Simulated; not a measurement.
Computed with an electronic-structure code, DFT PBE, scalar-relativistic, plane waves, PAW. Settings: cutoff 420 eV, Γ-centred meshes spaced at most about 0.3 Å⁻¹, and about 0.25 Å⁻¹ or finer for metals (2π included), Gaussian smearing. No spin polarisation.

Temperature and zero-point effects are left out.

Compare these two cells of Ta₂F, each relaxed at this level.

1.

```xyz
3
Lattice="2.8482 0.0000 0.0000 -1.4241 2.4666 0.0000 0.0000 0.0000 6.5163" Properties=species:S:1:pos:R:3 pbc="T T T"
Ta    0.0000    1.6444    4.5255
Ta    1.4241    0.8222    1.9908
F     0.0000    0.0000    0.0000
```

2.

```xyz
3
Lattice="3.0195 -1.3961 0.0000 3.0195 1.3961 0.0000 -1.6211 0.0000 5.9159" Properties=species:S:1:pos:R:3 pbc="T T T"
Ta    2.2289    0.0000    4.9079
Ta    2.1890    0.0000    1.0079
F    -0.8106    0.0000    2.9579
```

Task: Which would you expect to be lower, and how large is the difference?

Result: Cell 2 is lower, by 76 meV/atom. Cell 1 has space group P-3m1 (No. 164), 15.3 Å³/atom and no gap on its mesh; cell 2 has space group C2/m (No. 12), 16.6 Å³/atom and no gap. Counting F atoms around Ta (those within 1.25 times the shortest such distance or 1.15 times the sum of covalent radii), cell 1 has Ta 3 and cell 2 has Ta 2. The lower one is the more open, so pressure narrows the difference. Both come from invented guesses.

Spin–orbit coupling, which can matter for Ta, is left out. In P-3m1, C2/m an odd number of electrons in the primitive cell allows no gap without spin; a larger cell or a magnetic state could open one. A magnetic state wasn't ruled out in cells without spin, among them P-3m1, C2/m. Cells relaxed within their symmetry can be saddle points.
